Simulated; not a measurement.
Input and output of a single-point calculation on a 12-atom cell of Ti3SiO8 built on tetragonal HfO2 (relaxed group Pmm2) (no longer in that coordination) (a plane-wave code, r2SCAN). The geometry is the r2SCAN minimum.

```yaml
crystal:
  lattice:
    - [3.6386098592, 0.0, 0.0]
    - [0.0, 5.877728895, 0.0]
    - [0.0, 0.0, 6.0456734428]
  atoms:
    - { symbol: Ti, position: [0.0, 0.7526885098, 0.0702941496] }
    - { symbol: Si, position: [0.5, 0.0, 0.412265881] }
    - { symbol: O, position: [0.5, 0.7736114624, 0.5858088242] }
    - { symbol: O, position: [0.5, 0.7748301319, 0.1804013919] }
    - { symbol: O, position: [0.0, 0.0, 0.3414427928] }
    - { symbol: O, position: [0.0, 0.0, 0.8971209531] }
    - { symbol: Ti, position: [0.0, 0.2473114902, 0.0702941496] }
    - { symbol: Ti, position: [0.5, 0.5, 0.4492961916] }
    - { symbol: O, position: [0.5, 0.2263885376, 0.5858088242] }
    - { symbol: O, position: [0.5, 0.2251698681, 0.1804013919] }
    - { symbol: O, position: [0.0, 0.5, 0.3303679226] }
    - { symbol: O, position: [0.0, 0.5, 0.8964975277] }
kpoints:
  mp_grid: { grid: [8, 4, 4] }
  band_path:
    path:
      - [0.0, 0.0, 0.0]
      - [0.5, 0.0, 0.0]
      - [0.5, 0.5, 0.0]
      - [0.0, 0.5, 0.0]
      - [0.0, 0.0, 0.5]
      - [0.5, 0.0, 0.5]
      - [0.5, 0.5, 0.5]
      - [0.0, 0.5, 0.5]
      - [0.411458, 0.166667, -0.5]
      - [-0.5, 0.25, -0.5]
    npoints: 1
hamiltonian:
  xc: r2scan
scf:
  occupations: { method: fixed }
  n_extra_bands: 7
output:
  forces: true
  stress: true
  eigenvalues: true
```

Some lines of the output have been replaced by numbered gaps.
```
Functional definition: r2SCAN
Crystal: 12 atoms, lattice volume = 129.297 Å³
Basis set: ecut = 500 eV, 3291 PW (Γ)
Bands: 51, of which v1, the nominal top of the filled ones, is band 44 counted from 1 (43 counted from 0)
Symmetry: 4 space group operations
Space group: Pmm2 (ITA 25)
k-points: 45 of 128 (time reversal used)
NSCF: frozen V_eff on 10 k-points
Free energy (F): -12716.989896 eV
[1]
--- Per-component energies (eV) ---
  E_band       = -764.383247
  E_kinetic    = 2286.187364
  E_local      = -6535.569471
  E_nonlocal   = 406.553762
  E_hartree    = 2564.044092
  E_xc         = -924.840570
  E_vxc        = -1306.026434
  E_paw        = -4964.062684
  E_vpaw       = -829.036043
  E_vtau       = 85.414706
  E_ewald      = -5548.218643
  E_core_change = -1.092332
--- Forces (eV/Å), atoms counted from 1 ---
  atom   1  Ti      0.00000      0.00053      0.00347
  atom   2  Si      0.00000      0.00000    -0.00023
  atom   3  O       0.00000    -0.00090      0.00190
  atom   4  O       0.00000    -0.00048    -0.00135
  atom   5  O       0.00000      0.00000    -0.00011
  atom   6  O       0.00000      0.00000    -0.00359
  atom   7  Ti      0.00000    -0.00053      0.00347
  atom   8  Ti      0.00000      0.00000    -0.00099
  atom   9  O       0.00000      0.00090      0.00190
  atom  10  O       0.00000      0.00048    -0.00135
  atom  11  O       0.00000      0.00000    -0.00075
  atom  12  O       0.00000      0.00000    -0.00240
--- Stress (GPa, compression-positive) ---
        0.025129       0.000000       0.000000
        0.000000       0.047286       0.000000
        0.000000       0.000000       0.023098
  P = ⅓ Tr σ = 0.0318 GPa (0.318 kbar)
--- Band table (eV; the first three rows and the last of 45) ---
[2]
```

The rows of the band table are 0: (0, 0, 0) = Γ, 1: (0, 0, 1/4), 2: (0, 0, -1/2) = Z, 44: (-1/2, -1/2, -1/2) = R.

Problem. What stood in the gaps? They hold the Fermi energy and the band table.

Solution.
```
[1]
Fermi energy:    6.803044 eV
[2]
  k-point 0: bands = […, 5.7316, 5.7445, 6.1135, 6.2770, 6.5851, 6.6828, 10.3807, 10.7676, 11.0802, 11.3020, …]
  k-point 1: bands = […, 5.6774, 5.7571, 5.8311, 6.3372, 6.4709, 6.6860, 10.3879, 10.8416, 11.0631, 11.2721, …]
  k-point 2: bands = […, 5.4577, 5.6891, 5.7696, 6.3717, 6.3878, 6.6824, 10.3954, 10.9365, 11.0481, 11.2440, …]
  k-point 44: bands = […, 5.6069, 5.6590, 6.0994, 6.4591, 6.4829, 6.5979, 10.2241, 10.5750, 10.7001, 10.9245, …]
```
Only the leading digits can be foreseen; the rest is this run's record.

Wall time 4 s on 1 × NVIDIA H100 80GB HBM3 with 2 threads of AMD EPYC 7R13 Processor (Zen 3) (shared host), load about 1.4 per core; peak host memory 1.4 GiB.

Note: simulated data, non-magnetic, for a generated structure that need not be the stable one.
